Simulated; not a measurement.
An input:

```yaml
crystal:
  lattice:
    - [4.2901099387, 0.0, 0.0]
    - [-2.1450549693, 3.715344192, 0.0]
    - [0.0, 0.0, 2.6977695973]
  atoms:
    - { symbol: Ru, position: [1.0, 0.0, 0.0] }
    - { symbol: Ru, position: [0.3333333333, 0.6666666667, 0.5] }
    - { symbol: Ru, position: [0.6666666667, 0.3333333333, 0.5] }
hamiltonian:
  xc: rpbe
  pseudopotentials:
    kind: paw
    paw:
      Ru: "pseudopotentials/Ru.paw"
basis:
  ecutwfc: 420
  fft_grid_basis: typed
kpoints:
  mp_grid: { grid: [10, 10, 13], shift: [0, 0, 0] }
magnetization:
  spin_polarized: false
scf:
  occupations: { method: fermi_dirac, width: 0.1 }
  lower_state_search: "off"
output:
  stress: true
  write_density: true
  write_potential: true
  elf: true
  volumetric_format: npy
```

Output

```
Engine: dft, aarch64-unknown-linux-gnu
Pseudopotentials: kind: paw
Pseudopotential: Ru, paw, valence charge 16, recommended cutoff 420 eV (normal) 
Functional definition: RPBE
  parameter kappa = 0.804
  parameter beta = 0.06672455060314922
  exchange = rpbe_x(kappa = kappa, mu = beta*pi^2/3)
  correlation = pbe_c(beta = beta)
Crystal: 3 atoms, lattice volume = 43.000 Å³
Basis set: ecut = 420 eV, 843 PW (Γ)
Bands: 29, of which v1, the nominal top of the filled ones, is band 24 counted from 1 (23 counted from 0)
Symmetry: 24 space group operations
Space group: P6/mmm (ITA 191), of the structure as read, at distance tolerance 3.5e-5 Å
k-points: 98 of 1300
Non-local potential: Ru, projectors of the file, l = 0: 3, l = 1: 2, l = 2: 2, l = 3: 1
PAW form: soft (Blöchl's): semilocal exchange-correlation on the pseudo side does not see the compensation charge
PAW frozen core: Ru, regenerated for the run's functional, and the local potential with it (the file was generated under x = pbe(κ = 0.804, μ = 0.2195149727645171), c = pbe(β = 0.06672455060314922))
PAW one-centre angular grid: Ru, 590 points (default); XC on 64 Gauss nodes
Initial density: superposition of atomic densities (neutral atoms: chi_scale 0, normalization atom), corrected by the library's trained network
Initial wavefunctions: pseudopotential atomic-orbital guess
Functional: x = rpbe, c = pbe(β = 0.06672455060314922)
SCF iter   1: F=—  HF=-17657.243126 eV  |F-HF|=—  |Δ(HF+E_count)|=         —  Δρ=9.52e-3  dr2=2.01e-2  ethr=1.77e-3  ⟨swp⟩=4.7  Hψ=9854  notcnv=0
SCF iter   2: F=—  HF=-17657.246136 eV  |F-HF|=—  |Δ(HF+E_count)|=   3.01e-3  Δρ=5.37e-3  dr2=9.80e-3  ethr=4.19e-5  ⟨swp⟩=2.4  Hψ=5121  notcnv=0
SCF iter   3: F=—  HF=-17657.247041 eV  |F-HF|=—  |Δ(HF+E_count)|=   9.05e-4  Δρ=5.27e-4  dr2=1.06e-4  ethr=2.04e-5  ⟨swp⟩=1.3  Hψ=3121  notcnv=0
SCF iter   4: F=—  HF=-17657.247042 eV  |F-HF|=—  |Δ(HF+E_count)|=   6.35e-7  Δρ=1.02e-4  dr2=5.51e-6  ethr=2.22e-7  ⟨swp⟩=2.1  Hψ=4705  notcnv=0
SCF iter   5: F=—  HF=-17657.247040 eV  |F-HF|=—  |Δ(HF+E_count)|=   2.15e-6  Δρ=2.40e-5  dr2=1.78e-7  ethr=1.15e-8  ⟨swp⟩=2.2  Hψ=4945  notcnv=0
SCF iter   6: F=-17657.247040 eV  HF=-17657.247040 eV  |F-HF|=2.07e-9  |Δ(HF+E_count)|=   3.90e-8  Δρ=4.84e-6  dr2=4.76e-9  ethr=2.08e-10  ⟨swp⟩=7.4  Hψ=17568  notcnv=0
SCF 1 converged in 6 iterations: F = -17657.247040 eV  dr2 = 4.76e-9
SCF converged after 6 iterations
Free energy (F): -17657.247040 eV
Harris-Foulkes:  -17657.247040 eV  (|F-HF|=2.07e-9)
Internal energy: -17657.126317 eV  (E = F + TS)
E sigma→0 (E₀):  -17657.186678 eV
Entropy (-TS):   -0.120722 eV (-40.241 meV/atom)
Fermi energy:    22.255195 eV
--- Per-component energies (eV) ---
  E_band       = -219.644102
  E_kinetic    = 1539.903394
  E_local      = -3968.970055  (includes V_loc(G=0)·N_el)
  E_nonlocal   = 1027.564682
  E_hartree    = 1280.349447
  E_xc         = -570.681720
  E_vxc        = -715.489278  (∫ρ·V_xc dr)
  E_paw        = -10403.938109  (= ΣΔE_a)
  E_vpaw       = -663.355461  (= ΣTr[D̂ρ^β])
  E_aug_tail   = -0.000435  (compensation charges beyond the density's cutoff)
  E_ewald      = -6561.052929
  E_core_change = -0.300591  (= ΣΔE_core)
  E_smearing   = -0.120722  (= −TS)
  E_closure    = 0.000000  (closes the sum)
  Σ components = -17657.247040   (vs F -17657.247040, Δ=0.00e0)
--- Stress (GPa, compression-positive) ---
       -0.188038      -0.000000       0.000000
       -0.000000      -0.188038       0.000000
        0.000000       0.000000       0.335620
  P = ⅓ Tr σ = -0.0135 GPa (-0.135 kbar)
--- Band table (eV; the first three rows and the last of 98) ---
  k-point 0: bands = ["-50.9474", "-50.7089", "-50.7020", "-21.2427", "-21.2427", "-20.8608", "-20.8608", "-20.6130", "-20.3814", "-20.3575", "-20.3321", "-20.3321", "14.4638", "16.5132", "18.9544", "18.9544", "19.0016", "19.0016", "19.0851", "19.5932", "20.2275", "20.2275", "20.8824", "20.8824", "20.9909", "20.9909", "23.8350", "23.8350", "31.3619"]
  k-point 1: bands = ["-50.9432", "-50.7069", "-50.6990", "-21.2391", "-21.2391", "-20.8518", "-20.8518", "-20.6416", "-20.4101", "-20.3913", "-20.3355", "-20.3355", "14.6226", "16.6725", "18.7537", "18.7537", "18.8544", "18.8544", "19.3120", "19.7524", "20.0896", "20.0896", "21.0161", "21.0161", "21.1764", "21.1764", "23.7581", "23.7581", "31.4882"]
  k-point 2: bands = ["-50.9315", "-50.7013", "-50.6908", "-21.2290", "-21.2290", "-20.8261", "-20.8261", "-20.7203", "-20.4892", "-20.4845", "-20.3458", "-20.3458", "15.0713", "17.1177", "18.2477", "18.2477", "18.4902", "18.4902", "19.9723", "20.0057", "20.0057", "20.2337", "21.0250", "21.0250", "21.6532", "21.6532", "23.5956", "23.5956", "31.8161"]
  k-point 97: bands = ["-50.7765", "-50.7483", "-50.6755", "-21.3792", "-21.0667", "-21.0180", "-20.8684", "-20.8416", "-20.7327", "-20.6025", "-20.5802", "-20.3361", "16.2379", "17.3961", "17.8778", "18.0458", "18.2055", "18.4599", "19.0843", "19.7058", "20.1970", "20.4885", "21.6137", "23.2181", "23.7251", "23.9065", "24.1862", "25.1696", "27.2148"]
```

Run time: the RPBE equation of state behind this (3 atoms in its input) took 4.5 s of wall time on 2 threads (processor not recorded). The program was a development build.
